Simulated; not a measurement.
Electrostatic potentials at the O nuclei in CaZnSi2O6

Cell: a diffraction structure from the COD, ions relaxed with PBE at fixed cell.

```xyz
20
Lattice="4.8978 -4.4890 0.0000 4.8978 4.4890 0.0000 -1.4503 0.0000 5.0468" Properties=species:S:1:pos:R:3 pbc="T T T"
Ca    4.5352   -1.7980    1.2617
Ca    3.8100    1.7980    3.7851
Zn    4.5352    3.6414    1.2617
Zn    3.8100   -3.6414    3.7851
Si    2.4778    0.8362    1.1568
Si    6.5925    0.8362    1.3666
Si    5.8674   -0.8362    3.8900
Si    1.7527   -0.8362    3.6802
O     0.9233    0.8046    0.7290
O     8.1470    0.8046    1.7944
O     7.4219   -0.8046    4.3177
O     0.1982   -0.8046    3.2524
O     3.0519    2.2463    1.6419
O     6.0185    2.2463    0.8815
O     5.2933   -2.2463    3.4049
O     2.3268   -2.2463    4.1653
O     2.0095    0.1865    5.0099
O     5.6106    0.1865    2.5602
O     6.3357   -0.1865    0.0368
O     2.7346   -0.1865    2.4865
```

Atom numbers follow the list; atoms alike are taken as one site, whose name carries the number of the first.

Level of theory: DFT, r2SCAN, plane waves and PAW, scalar-relativistic, 500 eV cutoff, Γ-centred 4×4×5 k-points, Fermi–Dirac smearing 0.02 eV.

The potential at a nucleus is that of all electrons and the other nuclei. A higher potential binds the core electrons more strongly, so differences between sites of one element are the initial-state part of core-level shifts.

(1) Rank the O sites by the potential at the nucleus, lowest first, and give each against the lowest.
A. atom 9: 1 Si at 1.61 Å, 2 Zn at 2.07–2.16 Å; also 1 Ca at 2.34 Å
B. atom 13: 1 Si at 1.60 Å, 1 Zn at 2.07 Å, 1 Ca at 2.32 Å
C. atom 17: 2 Si at 1.68–1.70 Å, angle 135°; also 2 Ca at 2.60–2.71 Å

## Answers

(1) B (0.00 V), A (0.46 V), C (1.60 V).

The largest force is 0.4 eV/Å, so the atoms aren't at the calculated equilibrium and relaxing them would move these values.

The run behind this (20 atoms in its input) took 64 s of wall time on one thread of Intel Xeon Platinum 8488C (Sapphire Rapids). The command was `dft run input.yaml --threads 1 --pin off --max-ram 3072MiB --backend cpu --events-out ev --progress --plain --runs-dir out`. The host was shared, and the program was a development build.
